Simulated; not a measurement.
## YHg: reading a single point

```
Hg Y
1.0
     3.68398    0.00000    0.00000
     0.00000    3.68398    0.00000
     0.00000    0.00000    3.68398
Hg Y
1 1
Direct
  0.00000 0.00000 0.00000
  0.50000 0.50000 0.50000
```

The numbers come from plane-wave PAW DFT: PBE, no spin polarisation, 420 eV, 9×9×9 Γ-centred k points, fermi-dirac occupations (width 0.1 eV). Nothing was relaxed.

Charges: Bader charges in e: Y +1.50, Hg -1.50. In the mean Y gives up most and Hg takes most.
Formation energy: -0.53 eV an atom against the elements' usual phases (free molecules for gases, crystals otherwise, with no correction for O₂ or N₂), so it is bound against them; other compounds may still compete. Relaxing would lower it.
Contacts: Hg–Y at 3.19 Å: least valence density 0.15 e/Å³ and ELF 0.13 there. Hg–Hg at 3.68 Å: least valence density 0.12 e/Å³ and ELF 0.29 there. Y–Y at 3.68 Å: least valence density 0.08 e/Å³ and ELF 0.13 there. These are pseudo-fields; inside the PAW spheres they differ from the all-electron ones.
Stress: The pressure is 2.5 GPa (compression positive), so with the atoms held at these fractions the cell would first expand.
Electronic structure: It is a metal, with about 2.4 states/eV a cell as the mean within 0.25 eV of the Fermi level, mostly Y d (80 %).

Origin: a known structure type with other elements, at an estimated volume, so it need not be a known compound. Caveats: many states at the Fermi level without spin polarisation, so a magnetic state may lie lower.

The run behind this (2 atoms in its input) took 8 s (wall time) on one thread (processor not recorded). The program was a development build.
